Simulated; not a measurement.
Computed with DFT PBE, scalar-relativistic, plane waves, PAW. All cells share a 420 eV cutoff and Γ-centred k meshes spaced at most about 0.3 Å⁻¹ (about 0.25 or finer for metals, 2π included). No spin polarisation.

Temperature and zero-point effects are left out.

Two relaxed structures of CsOs:

A.

Space group P4/mmm (No. 123). a = 2.993 Å, b = 2.993 Å, c = 6.002 Å, α = 90.00°, β = 90.00°, γ = 90.00°
```tsv
atom	site	symmetry	x	y	z
Cs	1d	4/mmm	0.5000	0.5000	0.5000
Os	1a	4/mmm	0.0000	0.0000	0.0000
```

B.

Space group R-3m:H (No. 166). a = 3.078 Å, b = 3.078 Å, c = 18.453 Å, α = 90.00°, β = 90.00°, γ = 120.00°
```csv
atom,site,symmetry,x,y,z
Cs,3b,-3m,0.6667,0.3333,0.8333
Os,3a,-3m,0.0000,0.0000,0.0000
```

Problem. Which is lower in energy, and by how much?

Solution. B is lower, by 59 meV/atom. A has space group P4/mmm (No. 123), 26.9 Å³/atom and no gap on its mesh; B has the CuPt (L1_1) type, space group R-3m (No. 166), 25.2 Å³/atom and no gap. Counting all near atoms (those within 1.25 times the shortest distance at each site; a plus sign parts nearer from farther groups), A has Cs 4+8, Os 4+8 and B has Cs 6+6, Os 6+6. The denser one is the lower, and pressure would at first widen the difference. Even the lower one lies +2.25 eV/atom against the reference forms of the elements (uncorrected), so neither is stable at this level. Both come from invented guesses. The lowest form computed isn't among them: it has space group P-6m2 (No. 187), 25.4 Å³/atom and lies 12 meV/atom below the best shown.

These runs have no spin–orbit coupling, which can matter for Os. Cells relaxed within their symmetry can be saddle points. Some types were kept out of the candidates beforehand, so the set may lack a known form.
